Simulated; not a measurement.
Level of theory: DFT PBE, scalar-relativistic, plane waves, PAW. All cells share a 420 eV cutoff and Γ-centred k meshes spaced at most about 0.3 Å⁻¹ (about 0.25 or finer for metals, 2π included). Collinear spin in cells that started with moments and kept them past the coarse steps, no spin elsewhere.

All energies are static (0 K, no zero-point motion). All come from trial cells, and lower structures may exist.

Problem. These unrelaxed guesses for Sr4AgRu are each relaxed within their symmetry. Order them by the energy at which they end, lowest first.
A.

```
Sr Ag Ru
1.0
     4.94037    0.00000    0.00000
    -2.47018    4.27848    0.00000
     0.00000    0.00000    8.89863
Sr Ag Ru
4 1 1
Direct
  0.33333 0.66667 0.81040
  0.33333 0.66667 0.18960
  0.66667 0.33333 0.18960
  0.66667 0.33333 0.81040
  0.00000 0.00000 0.50000
  0.00000 0.00000 0.00000
```

B.

```
Sr Ag Ru
1.0
     5.23930    0.00000    0.00000
    -2.61965    4.53736    0.00000
     0.00000    0.00000    6.58898
Sr Ag Ru
4 1 1
Direct
  0.33333 0.66667 0.50000
  0.66667 0.33333 0.50000
  0.33333 0.66667 0.00000
  0.66667 0.33333 0.00000
  0.00000 0.00000 0.00000
  0.00000 0.00000 0.50000
```

C.

```
Sr Ag Ru
1.0
     0.00000    4.28260    4.28260
     4.28260    0.00000    4.28260
     4.28260    4.28260    0.00000
Sr Ag Ru
4 1 1
Direct
  0.87481 0.37506 0.37506
  0.37506 0.37506 0.37506
  0.37506 0.87481 0.37506
  0.37506 0.37506 0.87481
  0.75000 0.75000 0.75000
  0.00000 0.00000 0.00000
```

Solution. A (ends in P6/mmm, 0 meV/atom), B (ends in P6/mmm, 162 meV/atom), C (ends in F-43m, 0.50 eV/atom). Even the lowest end lies +0.56 eV/atom against the elements.

Another magnetic order may lie lower. Cells relaxed within their symmetry can be saddle points. Some structure types and database cells were kept out of the candidates from the start, so a known form may be missing.

Run times: 3 of the runs behind this (PBE cell relaxation; inputs of 6 atoms) took 68 s to 3.3 min of wall time each, on one thread of Intel Xeon 6975P-C (Granite Rapids). Launch command: `dft run input.yaml --threads 1 --pin off --max-ram 2560MiB --backend cpu --events-out ev --progress --plain --runs-dir out`. The hosts were shared with other jobs. The program was a development build.
